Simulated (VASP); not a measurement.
# BN: phonon-limited transport

BN, F-43m (no. 216), 2 atoms in the cell. PBE, Boltzmann transport, phonon-limited lifetimes; PAW potentials N, B (PBE set).

Dense mesh (KPOINTS_ELPH): 41 × 41 × 41; Supercell: 3 × 3 × 3.

## Input

INCAR.step1:
```
SYSTEM = BN
  PREC = Accurate
  ENCUT = 520
  EDIFF = 1E-8
  LREAL = .FALSE.
  LASPH = .TRUE.
  LWAVE = .FALSE.
  LCHARG = .FALSE.
  ALGO = Normal
  NELM = 100
  ISMEAR = 0
  SIGMA = 0.01
  EFERMI = MIDGAP
  GGA = PE
  IBRION = 2
  ISIF = 3
  NSW = 60
  EDIFFG = -0.001
```

INCAR.step2, as INCAR.step1 but for:
```
- IBRION = 2
- ISIF = 3
- NSW = 60
- EDIFFG = -0.001
+ LEPSILON = .TRUE.
```

INCAR.step3:
```
SYSTEM = BN
  PREC = Accurate
  ENCUT = 520
  EDIFF = 1E-6
  LREAL = .FALSE.
  LASPH = .TRUE.
  LWAVE = .FALSE.
  LCHARG = .FALSE.
  ALGO = Normal
  NELM = 100
  ISMEAR = 0
  SIGMA = 0.01
  EFERMI = MIDGAP
  GGA = PE
  IBRION = 6
  NFREE = 2
  POTIM = 0.015
  NSW = 1
  ELPH_POT_GENERATE = .TRUE.
  ELPH_POT_LATTICE = 0.0000000000 1.8127103824 1.8127103824 1.8127103824 0.0000000000 1.8127103824 1.8127103824 1.8127103824 0.0000000000
  PHON_DIELECTRIC = 4.61440 0.00000 0.00000 0.00000 4.61440 0.00000 0.00000 0.00000 4.61440
  PHON_BORN_CHARGES = -1.91136 0.00000 0.00000 0.00000 -1.91136 0.00000 0.00000 0.00000 -1.91136 1.91136 0.00000 0.00000 0.00000 1.91136 0.00000 0.00000 0.00000 1.91136
  KPAR = 2
```

INCAR.step4:
```
SYSTEM = BN
  PREC = Accurate
  ENCUT = 520
  EDIFF = 1E-8
  LREAL = .FALSE.
  LASPH = .TRUE.
  LWAVE = .FALSE.
  LCHARG = .FALSE.
  ALGO = Normal
  NELM = 100
  ISMEAR = 0
  SIGMA = 0.01
  EFERMI = MIDGAP
  GGA = PE
  ELPH_MODE = TRANSPORT
  ELPH_IGNORE_IMAG_PHONONS = .TRUE.
  ELPH_SCATTERING_APPROX = SERTA
  ELPH_ISMEAR = -24
  KPAR = 8
  ELPH_SELFEN_CARRIER_DEN = -1e17 1e17
  ELPH_SELFEN_TEMPS = 200 300 400
  TRANSPORT_NEDOS = 2001
  ELPH_FERMI_NEDOS = 2001
  ELPH_NBANDS = 20
```

KPOINTS.step1:
```
k-points
0
Gamma
  14 14 14
```

KPOINTS.step2:
```
k-points
0
Gamma
  16 16 16
```

KPOINTS.step3:
```
Automatic mesh
0
Gamma
  2 2 2
  0 0 0
```

KPOINTS.step4:
```
k-points
0
Gamma
  9 9 9
```

KPOINTS_ELPH:
```
Automatic mesh
0
Gamma
  41 41 41
  0 0 0
```

POSCAR.step1:
```
BN
1.0
    0.0000000000      1.8130010000      1.8130010000
    1.8130010000      0.0000000000      1.8130010000
    1.8130010000      1.8130010000      0.0000000000
N B
1 1
Direct
    0.2500000000      0.2500000000      0.2500000000
    0.0000000000      0.0000000000      0.0000000000
```

POSCAR.step2:
```
N  B
 1.0000000000000000
     0.0000000000000000    1.8127103824282838    1.8127103824282838
     1.8127103824282838   -0.0000000000000000    1.8127103824282838
     1.8127103824282838    1.8127103824282838   -0.0000000000000000
 N   B
   1   1
Direct
  0.2500000000000000  0.2500000000000000  0.2500000000000000
  0.0000000000000000  0.0000000000000000 -0.0000000000000000
```

POSCAR.step3:
```
N  B
 1.0000000000000000
     0.0000000000000000    5.4381311472848513    5.4381311472848513
     5.4381311472848513    0.0000000000000000    5.4381311472848513
     5.4381311472848513    5.4381311472848513    0.0000000000000000
 N   B
  27  27
Direct
  0.0833333333333333  0.0833333333333333  0.0833333333333333
  0.0833333333333333  0.0833333333333333  0.4166666666666666
  0.0833333333333337  0.0833333333333337  0.7499999999999997
  0.0833333333333333  0.4166666666666666  0.0833333333333333
  0.0833333333333333  0.4166666666666666  0.4166666666666666
  0.0833333333333337  0.4166666666666671  0.7499999999999997
  0.0833333333333334  0.7500000000000000  0.0833333333333333
  0.0833333333333335  0.7500000000000000  0.4166666666666665
  0.0833333333333339  0.7500000000000007  0.7499999999999994
  0.4166666666666666  0.0833333333333333  0.0833333333333333
  0.4166666666666666  0.0833333333333333  0.4166666666666666
  0.4166666666666671  0.0833333333333337  0.7499999999999997
  0.4166666666666668  0.4166666666666668  0.0833333333333332
  0.4166666666666670  0.4166666666666670  0.4166666666666664
  0.4166666666666671  0.4166666666666671  0.7499999999999997
  0.4166666666666668  0.7500000000000000  0.0833333333333332
  0.4166666666666668  0.7500000000000000  0.4166666666666665
  0.4166666666666672  0.7500000000000007  0.7499999999999994
  0.7500000000000000  0.0833333333333335  0.0833333333333332
  0.7500000000000000  0.0833333333333335  0.4166666666666665
  0.7500000000000007  0.0833333333333339  0.7499999999999994
  0.7500000000000000  0.4166666666666668  0.0833333333333332
  0.7500000000000000  0.4166666666666668  0.4166666666666665
  0.7500000000000007  0.4166666666666672  0.7499999999999994
  0.7500000000000003  0.7500000000000003  0.0833333333333329
  0.7500000000000002  0.7500000000000002  0.4166666666666663
  0.7500000000000007  0.7500000000000007  0.7499999999999994
  0.0000000000000000  0.0000000000000000 -0.0000000000000000
  0.0000000000000000  0.0000000000000000  0.3333333333333333
  0.0000000000000000  0.0000000000000000  0.6666666666666666
  0.0000000000000000  0.3333333333333333 -0.0000000000000000
  0.0000000000000001  0.3333333333333334  0.3333333333333332
  0.0000000000000002  0.3333333333333335  0.6666666666666664
  0.0000000000000000  0.6666666666666666 -0.0000000000000000
  0.0000000000000001  0.6666666666666667  0.3333333333333332
  0.0000000000000002  0.6666666666666669  0.6666666666666664
  0.3333333333333333  0.0000000000000000 -0.0000000000000000
  0.3333333333333334  0.0000000000000001  0.3333333333333332
  0.3333333333333335  0.0000000000000002  0.6666666666666664
  0.3333333333333334  0.3333333333333334 -0.0000000000000001
  0.3333333333333334  0.3333333333333334  0.3333333333333333
  0.3333333333333335  0.3333333333333335  0.6666666666666664
  0.3333333333333334  0.6666666666666667 -0.0000000000000002
  0.3333333333333335  0.6666666666666669  0.3333333333333331
  0.3333333333333335  0.6666666666666667  0.6666666666666665
  0.6666666666666666  0.0000000000000000 -0.0000000000000000
  0.6666666666666667  0.0000000000000001  0.3333333333333332
  0.6666666666666669  0.0000000000000002  0.6666666666666664
  0.6666666666666667  0.3333333333333334 -0.0000000000000002
  0.6666666666666669  0.3333333333333335  0.3333333333333331
  0.6666666666666667  0.3333333333333335  0.6666666666666665
  0.6666666666666667  0.6666666666666667 -0.0000000000000002
  0.6666666666666669  0.6666666666666669  0.3333333333333331
  0.6666666666666667  0.6666666666666667  0.6666666666666665
```

Commands (each step's output is kept before the next begins):
```
cat potpaw_PBE.64/N/POTCAR potpaw_PBE.64/B/POTCAR > POTCAR
cp INCAR.step1 INCAR
cp KPOINTS.step1 KPOINTS
cp POSCAR.step1 POSCAR
mpirun -np 8 vasp_std > vasp.out
cp CONTCAR POSCAR
cp INCAR.step2 INCAR
cp KPOINTS.step2 KPOINTS
cp POSCAR.step2 POSCAR
mpirun -np 8 vasp_std > vasp.out
cp INCAR.step3 INCAR
cp KPOINTS.step3 KPOINTS
cp POSCAR.step3 POSCAR
mpirun -np 8 vasp_std > vasp.out
cp CONTCAR_ELPH POSCAR
cp INCAR.step4 INCAR
cp KPOINTS.step4 KPOINTS
mpirun -np 8 vasp_std > vasp.out
```

## Result

- Electron mobility at 300 K (cm^2/(V s)): 1661
- Hole mobility at 300 K (cm^2/(V s)): 401
- Electrons less holes for that mobility (10^18 cm^-3): 0.10
- Holes less electrons for that mobility (10^18 cm^-3): 0.10
- Seebeck coefficient under electron doping at 300 K (uV/K): -609
- Seebeck coefficient under hole doping at 300 K (uV/K): 738

Transport by carrier density, chemical potential or approximation:

| approximation | T (K) | electrons less holes (cm^-3) | conductivity (S/m) | mobility (cm^2/(V s)) | Seebeck (uV/K) |
|---|---|---|---|---|---|
| SERTA | 300 | -1.00e+17 | 642 | 401 | 737.9 |
| SERTA | 300 | 1.00e+17 | 2.66e+03 | 1.66e+03 | -608.8 |

Limits: Points of the mesh where the interpolated phonons come out imaginary (near Gamma, with a small supercell) are skipped; the supercell of the potential isn't shown to be converged; mobilities hold at a net 1e+17 electrons or 1e+17 holes per cm3, the lowest densities typed; scattering by impurities isn't included.

VASP 6.6.1 took 568 s on 8 cores (Intel Xeon 6975P-C (Granite Rapids)), a shared host.
